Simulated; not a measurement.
**GeF$_{2}$, one cell by several methods**

```
Ge F
1.0
     3.59296    0.00000    0.00000
    -1.79648    3.11159    0.00000
     0.00000    0.00000    5.05163
Ge F
1 2
Direct
  0.00000 0.00000 0.00000
  0.33333 0.66667 0.19334
  0.66667 0.33333 0.80666
```

Atoms are numbered in the order listed.

The cell was built from the CdI2 type and relaxed in the same program, and has space group P-3m1; it needn't be a known or the stable phase.

All numbers are computed: DFT, PBE, PAW with the program's default frozen-core files, scalar-relativistic; DFT, PBE, all-electron PAW with datasets made for the crystal, scalar-relativistic; DFT, PBE, all-electron LAPW, scalar-relativistic.

For PAW: a Γ-centred 16×16×9 k mesh, Fermi–Dirac smearing of 0.05 eV, cutoff 420 eV, no spin polarisation. The crystal-made all-electron datasets (AE datasets) take a cutoff of 300 eV at this cell. LAPW targets a basis error of 0.5 meV/atom. The runs share mesh, smearing and spin set-up. Plane-wave (PAW) pressures include the program's estimate of the Pulay term.

Stress and pressure are positive in compression.

Levels count from the top of the valence band.

```tsv
quantity	PAW	AE datasets	LAPW
pressure (GPa)	0.01	0.03	0.03
stress xx (GPa)	-0.01	0.02	0.02
stress zz (GPa)	0.05	0.06	0.06
band gap (eV)	2.437	2.433	2.433
highest filled level at M (eV)	-0.300	-0.300	-0.300
lowest empty level at M (eV)	3.938	3.935	3.935
highest filled level at K (eV)	-0.017	-0.017	-0.017
lowest empty level at K (eV)	5.332	5.332	5.332
highest filled level at H (eV)	0.000	0.000	0.000
lowest empty level at H (eV)	4.829	4.828	4.828
field gradient Vzz at Ge1 (10²¹ V/m²)	5.80	5.86	–
field gradient Vzz at F2 (10²¹ V/m²)	-3.52	-3.50	–
```

PAW's pressure differs from the LAPW value by -0.02 GPa.

Timing: 3 timed runs behind this (inputs of 3 atoms) took 35 s to 1.7 min of wall time each, on one thread (processor not recorded). Launch command: `dft run input.yaml --threads 1 --pin off --max-ram 3072MiB --backend cpu --events-out ev --progress --plain --runs-dir out`. The program was a development build.
